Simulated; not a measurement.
**LuAl2Ge2Cl single point**

The input, for the program (plane waves, PAW):

```yaml
crystal:
  lattice:
    - [4.565583, 0.003446, -0.008503]
    - [-2.279807, 3.949341, 0.004162]
    - [-0.013521, -0.000164, 7.280149]
  atoms:
    - { symbol: Al, position: [0.413073, 0.733951, 0.621542] }
    - { symbol: Al, position: [0.630413, 0.360489, 0.358203] }
    - { symbol: Lu, position: [0.998032, 0.04195, 0.029453] }
    - { symbol: Ge, position: [0.437072, 0.737581, 0.279464] }
    - { symbol: Ge, position: [0.654539, 0.302917, 0.74055] }
    - { symbol: Cl, position: [0.071124, 0.931055, 0.508379] }
kpoints:
  mp_grid: { grid: [5, 5, 3], shift: [0.5, 0.5, 0.5] }
magnetization:
  spin_polarized: false
scf:
  occupations: { method: fermi_dirac }
  lower_state_search: "off"
  max_iter: 200
hamiltonian:
  pseudopotentials: { kind: paw }
  xc: r2scan
basis:
  ecutwfc: 500
  fft_grid_basis: typed
output:
  forces: true
  stress: true
  eigenvalues: true
  bader: true
  populations: true
  elf: true
  write_potential: true
  volumetric_format: npy
  dos:
    e_range: [-12, 8]
    de: 0.05
    projected: { site_lists: { Al: [Al], Cl: [Cl], Ge: [Ge], Lu: [Lu] } }
checkpoint:
  read: saved_state
```

Run as

```sh
dft run input.yaml --threads 2 --pin off --max-ram 2560MiB --backend cpu --events-out ev --progress --plain --runs-dir out
```

The run starts from an earlier solution of this cell. 

Parts of the output:

```
Lu: projections on atomic orbitals take those of the free atom [Kr 4d10] 4f14 5s2 5p6 5d1 6s2, of charge +0.00 (hamiltonian.pseudopotentials.projection_atoms); the dataset's partial waves leave at most 5.1e-5 of an orbital's norm unspanned inside its sphere
Pseudopotentials: kind: paw
Pseudopotential: Al, paw, valence charge 3, recommended cutoff 500 eV (meta_gga), Al.paw
Pseudopotential: Lu, paw, valence charge 25, recommended cutoff 500 eV (meta_gga), Lu.paw
Pseudopotential: Ge, paw, valence charge 14, recommended cutoff 500 eV (meta_gga), Ge.paw
Pseudopotential: Cl, paw, valence charge 7, recommended cutoff 500 eV (meta_gga), Cl.paw
Functional definition: r2SCAN
  exchange = r2scan_x(k0 = k0, k1 = k1, a1 = a1)
  correlation = r2scan_c
Crystal: 6 atoms, lattice volume = 131.325 Å³
Basis set: ecut = 500 eV, 3375 PW (Γ), exchange–correlation on 144×144×216 points (64 copies of the dense FFT grid, shifted against one another)
Bands: 40, of which v1, the nominal top of the filled ones, is band 33 counted from 1 (32 counted from 0)
Symmetry: 1 space group operations
Space group: P1 (ITA 1), of the structure as read, at distance tolerance 5.1e-5 Å
k-points: 38 of 75 (time reversal used)
Initial density: read from a saved state, or passed on in memory by an earlier SCF of this step, an earlier step, the calling program or the single point that the run made first
Functional: x = r2scan, c = r2scan; τ floored in thin density (d = 2e-4 eV/Å³)
SCF iter   1: F=-25513.3652 eV  Δρ=8.44e-4  dr2=6.96e-4  dr2_τ=1.79e-4
SCF iter   2: F=-25513.3655 eV  Δρ=4.67e-4  dr2=2.52e-4  dr2_τ=3.12e-5
SCF iter   3: F=-25513.3656 eV  Δρ=1.18e-4  dr2=2.63e-5  dr2_τ=1.31e-6
SCF iter   4: F=-25513.3657 eV  Δρ=8.16e-5  dr2=9.47e-6  dr2_τ=5.53e-7
SCF iter   5: F=-25513.3657 eV  Δρ=3.37e-5  dr2=1.98e-6  dr2_τ=8.54e-8
SCF iter   6: F=-25513.3657 eV  Δρ=1.92e-5  dr2=6.23e-7  dr2_τ=2.09e-8
SCF iter   7: F=-25513.3657 eV  Δρ=6.53e-6  dr2=8.97e-8  dr2_τ=5.53e-9
Free energy (F): -25513.3657 eV
Harris-Foulkes:  -25513.3657 eV  (|F-HF|=4.42e-8)
Internal energy: -25513.3285 eV  (E = F + TS)
E sigma→0 (E₀):  -25513.3471 eV
Entropy (-TS):   -0.0372 eV (-6.192 meV/atom)
Fermi energy:    9.0644 eV
--- Forces (eV/Å), atoms counted from 1 ---
  atom   1  Al     0.2138    -1.2299     1.1210
  atom   2  Al     1.3530    -0.2213     0.6672
  atom   3  Lu     0.2159     0.3024    -0.6986
  atom   4  Ge    -1.0461    -0.7213    -2.2216
  atom   5  Ge     0.7066     1.2864     1.4154
  atom   6  Cl    -1.4433     0.5838    -0.2834
--- Stress (GPa, compression-positive) ---
        4.1345       0.7622       0.6580
        0.7622       0.6664       2.6853
        0.6580       2.6853      -2.9285
  P = ⅓ Tr σ = 0.6241 GPa (6.241 kbar)
--- Löwdin populations: 6 sites ---
  site symbol       q [e]
     0     Al      2.6209
     1     Al      2.6510
     2     Lu     24.1628
     3     Ge     14.5804
     4     Ge     14.5929
     5     Cl      7.1089
  spilling = 0.0043 (of n_electrons = 66.0000)
```

Origin: a cell with a point defect, so it need not be a known compound. Caveats: the k mesh is coarse if the cell is a metal; atoms or cell far from equilibrium.

Run time: the run behind this (6 atoms in its input) took 1.8 min on 2 threads (processor not recorded). The program was a development build.
